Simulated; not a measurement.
Stackings of close-packed layers of Co (one atom a layer), each relaxed to a stress under 0.05 GPa; h and k mark layers whose two neighbours have the same or different letters; energies count from the stacking AB (P6_3/mmc).

Method: DFT PBE, scalar-relativistic, plane waves, PAW.

Cutoff 420 eV, Gaussian smearing of 0.10 eV, energies at zero smearing, symmetry of each start kept, collinear spin where a moment is listed.

```csv
start,atoms,k mesh,excess energy (meV/atom),excess energy on a denser mesh (meV/atom),spacing of like layers (Å),a (Å),size of the moment (μB per cell),denser mesh
ABC (kkk),3,18×18×7,16.2,16.0,2.033,2.488,4.94,30×30×14
ABABCB (hhhkhk),6,18×18×4,4.2,3.6,2.021,2.492,9.72,30×30×8
ABCBACB (hkhkkkk),7,18×18×3,10.4,-,2.027,2.490,11.43,-
ABABCAB (hhhkkkh),7,18×18×3,6.1,-,2.024,2.490,11.33,-
ABACBABC (khkkkhkk),8,18×18×3,11.0,-,2.028,2.490,13.10,-
```

Zero in every row: gap on the mesh (eV).

Small energy differences in metals hang on the k mesh (about 10 mJ/m² or 1 to 2 meV/atom on the mesh of the relaxation).

Cost: 5 runs of about 69 core-minutes in all, on Arm Neoverse N1 (shared hosts).